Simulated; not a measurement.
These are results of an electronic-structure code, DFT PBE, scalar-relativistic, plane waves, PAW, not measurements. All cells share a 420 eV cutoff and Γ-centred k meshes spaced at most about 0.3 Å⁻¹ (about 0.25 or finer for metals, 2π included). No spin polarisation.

Temperature and zero-point effects are left out.

Question: Which of these relaxed structures of ScAl3F is the lowest in energy?
1.

```
Sc Al F
1.0
     5.83774    0.00000    0.00000
     0.00000    5.83774    0.00000
     0.00000    0.00000    8.41673
Sc Al F
2 6 2
Cartesian
  0.0000 0.0000 0.0000
  0.0000 0.0000 4.2084
  1.9631 1.9631 4.2084
  3.8747 3.8747 4.2084
  3.8747 1.9631 0.0000
  1.9631 3.8747 0.0000
  2.9189 2.9189 2.1042
  2.9189 2.9189 6.3125
  0.0000 0.0000 2.1042
  0.0000 0.0000 6.3125
```

2.

```
Sc Al F
1.0
     4.62002    0.00000    0.00000
    -2.31001    4.00106    0.00000
     0.00000    0.00000    8.22763
Sc Al F
1 3 1
Direct
  0.00000 0.00000 0.50000
  0.00000 0.00000 0.84049
  0.00000 0.00000 0.15951
  0.33333 0.66667 0.50000
  0.66667 0.33333 0.50000
```

3.

```
Sc Al F
1.0
     4.52610    0.00000    0.00000
     0.00000    4.52610    0.00000
     0.00000    0.00000    6.01575
Sc Al F
1 3 1
Direct
  0.50000 0.50000 0.41408
  0.50000 0.50000 0.93767
  0.50000 0.00000 0.71845
  0.00000 0.50000 0.71845
  0.00000 0.00000 0.73935
```

Answer: 1. The next of these, cell 3, lies 79 meV/atom higher. Forms: cell 1 P4_2/mcm; cell 3 P4mm; cell 2 P-6m2. All come from invented guesses. The lowest form computed isn't among them: it has the antiperovskite type, space group Pm-3m (No. 221), 17.0 Å³/atom and lies 218 meV/atom below the best shown.

A magnetic state wasn't ruled out in cells without spin, among them P4mm, P-6m2. Cells relaxed within their symmetry can be saddle points. Some structure types and database cells were kept out of the candidates from the start, so a known form may be missing.
